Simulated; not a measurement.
input.yaml

```yaml
crystal:
  lattice:
    - [4.6080167422, 0.0, 0.0]
    - [-2.3040083711, 3.9906595598, 0.0]
    - [0.0, 0.0, 2.7245426904]
  atoms:
    - { symbol: Pd, position: [0.0, 1.0, 1.0], spin: 0.5 }
    - { symbol: Pd, position: [0.3333333333, 0.6666666667, 0.5], spin: 0.5 }
    - { symbol: Pd, position: [0.6666666667, 0.3333333333, 0.5], spin: 0.5 }
hamiltonian:
  xc: blyp
  pseudopotentials:
    kind: paw
    paw:
      Pd: "pseudopotentials/Pd.paw"
basis:
  ecutwfc: 420
  fft_grid_basis: typed
kpoints:
  mp_grid: { grid: [11, 11, 15], shift: [0, 0, 0] }
magnetization:
  spin_polarized: true
scf:
  occupations: { method: fermi_dirac, width: 0.05 }
output:
  write_density: true
  write_potential: true
  elf: true
  volumetric_format: npy
```

Output

```
Engine: dft, x86_64-unknown-linux-gnu
Pseudopotentials: kind: paw
Pseudopotential: Pd, paw, valence charge 18, recommended cutoff 420 eV (normal) 
Functional definition: BLYP
  parameter beta = 0.0042
  parameter a = 0.04918
  parameter b = 0.132
  parameter c = 0.2533
  parameter d = 0.349
  exchange = b88_x(beta = beta)
  correlation = lyp_c(a = a, b = b, c = c, d = d)
Crystal: 3 atoms, lattice volume = 50.102 Å³
Basis set: ecut = 420 eV, 963 PW (Γ), exchange–correlation on 64×64×40 points (8 copies of the dense FFT grid, shifted against one another)
Bands: 34, of which v1, the nominal top of the filled ones, is band 27 counted from 1 (26 counted from 0)
Symmetry: 24 space group operations
Space group: P6/mmm (ITA 191), of the structure as read, at distance tolerance 3.7e-5 Å
Magnetic group: BNS 191.233 (UNI 1463), of the structure as read, at distance tolerance 3.7e-5 Å
k-points: 128 of 1815
Non-local potential: Pd, projectors of the file, l = 0: 2, l = 1: 2, l = 2: 2, l = 3: 1
PAW form: soft (Blöchl's): semilocal exchange-correlation on the pseudo side does not see the compensation charge
PAW frozen core: Pd, regenerated for the run's functional, and the local potential with it (the file was generated under x = pbe(κ = 0.804, μ = 0.2195149727645171), c = pbe(β = 0.06672455060314922))
PAW one-centre angular grid: Pd, 590 points (default); XC on 64 Gauss nodes
Initial density: superposition of atomic densities (chi_scale 0.1, normalization cell)
Starting moments: Σ|m| = 1.5 μB on 3 of 3 sites
Initial wavefunctions: pseudopotential atomic-orbital guess
Functional: x = b88, c = lyp
SCF iter   1: F=—  HF=-20965.251773 eV  |F-HF|=—  |Δ(HF+E_count)|=         —  Δρ=7.93e-2 (↑7.93e-2 ↓6.30e-2)  dr2=1.04e1  dr2_m=6.97e-2  M=1.000 μB ∫|m|=1.033 μB  β_m=0.30  ethr=3.10e-3  ⟨swp⟩=5.9  Hψ=34021  notcnv=0  defer=48
spin=Collinear: Kerker preconditioning applied to the charge; magnetization (m = ρ↑ − ρ↓) channel mixes plain (no charge-response kernel on spin).
SCF iter   2: F=—  HF=-20963.355302 eV  |F-HF|=—  |Δ(HF+E_count)|=    1.90e0  Δρ=4.52e-2 (↑4.52e-2 ↓3.42e-2)  dr2=3.17e0  dr2_m=4.21e-2  M=0.935 μB ∫|m|=0.974 μB  β_m=0.30  ethr=3.10e-3  ⟨swp⟩=2.0  Hψ=15694  notcnv=0  defer=282
...
SCF converged after 16 iterations
Magnetization: -0.0000 μB (27.0000 up, 27.0000 down)
Absolute magnetization: 0.0000 μB (∫|ρ↑−ρ↓|, with the PAW one-centre terms)
Spin contamination: 0.0000 ħ² per cell (⟨S²⟩ above its minimum at these occupations)
Per-site moments (μB) at R_I (Å): [(2.437222102825187e-7, 1.12387385979), (-5.062024558509615e-6, 1.0974313789462662), (-5.062024558504509e-6, 1.0974313789462662)]
Free energy (F): -20962.547220 eV
Harris-Foulkes:  -20962.547220 eV  (|F-HF|=3.64e-12)
Internal energy: -20962.489575 eV  (E = F + TS)
E sigma→0 (E₀):  -20962.518397 eV
Entropy (-TS):   -0.057645 eV (-19.215 meV/atom)
Fermi energy:    17.176698 eV
--- Per-component energies (eV) ---
  E_band       = -527.254890
  E_kinetic    = 1539.740609
  E_local      = -5797.901093  (includes V_loc(G=0)·N_el)
  E_nonlocal   = 648.661767
  E_hartree    = 2342.807266
  E_xc         = -495.885834
  E_vxc        = -620.825803  (∫ρ·V_xc dr)
  E_paw        = -11304.567865  (= ΣΔE_a)
  E_vpaw       = -982.545210  (= ΣTr[D̂ρ^β])
  E_aug_tail   = 0.000607  (compensation charges beyond the density's cutoff)
  E_ewald      = -7895.605516
  E_core_change = 0.260483  (= ΣΔE_core)
  E_smearing   = -0.057645  (= −TS)
  E_closure    = 0.000000  (closes the sum)
  Σ components = -20962.547220   (vs F -20962.547220, Δ=0.00e0)
--- Band table (eV; the first three rows and the last of 256) ---
  k-point 0 ↑: bands = ["-66.6072", "-66.5638", "-66.3348", "-32.4043", "-32.4043", "-32.2197", "-32.2149", "-32.2149", "-32.1775", "-32.0074", "-31.9992", "-31.9992", "11.0811", "12.8577", "14.0534", "14.4338", "14.5337", "14.5337", "14.5965", "14.5965", "15.2455", "15.2455", "15.8623", "15.8623", "15.9987", "15.9987", "17.2758", "17.2758", "24.2884", "24.2884", "24.3306", "24.3306", "24.5087", "24.8030"]
  k-point 1 ↑: bands = ["-66.6063", "-66.5629", "-66.3339", "-32.4032", "-32.4032", "-32.2302", "-32.2132", "-32.2132", "-32.1877", "-32.0181", "-31.9991", "-31.9991", "11.1885", "12.9526", "14.1827", "14.4787", "14.4787", "14.5277", "14.5415", "14.5415", "15.1664", "15.1664", "15.9573", "15.9573", "15.9798", "15.9798", "17.2332", "17.2332", "24.4227", "24.4227", "24.4348", "24.4348", "24.5360", "24.8330"]
  k-point 2 ↑: bands = ["-66.6037", "-66.5604", "-66.3314", "-32.4002", "-32.4002", "-32.2599", "-32.2165", "-32.2085", "-32.2085", "-32.0481", "-31.9985", "-31.9985", "11.4970", "13.2243", "14.2922", "14.2922", "14.3890", "14.3890", "14.5594", "14.8115", "15.0678", "15.0678", "15.9159", "15.9159", "16.1382", "16.1382", "17.1336", "17.1336", "24.6247", "24.7279", "24.7279", "24.8028", "24.8028", "24.9229"]
  k-point 127 ↓: bands = ["-66.5669", "-66.5626", "-66.3146", "-32.4395", "-32.4329", "-32.4187", "-32.2930", "-32.2644", "-32.2283", "-32.1529", "-31.9939", "-31.9924", "12.8257", "13.6670", "13.7714", "14.0082", "14.0700", "14.1995", "14.6476", "15.0080", "15.4928", "15.5983", "15.9326", "17.1809", "17.2235", "17.4789", "17.4963", "20.1087", "21.3490", "22.2573", "24.0716", "24.3859", "24.9535", "30.5468"]
```

Time and hardware: the run behind this (3 atoms in its input) took 17 s of wall time on 2 threads (processor not recorded). The program was a development build.
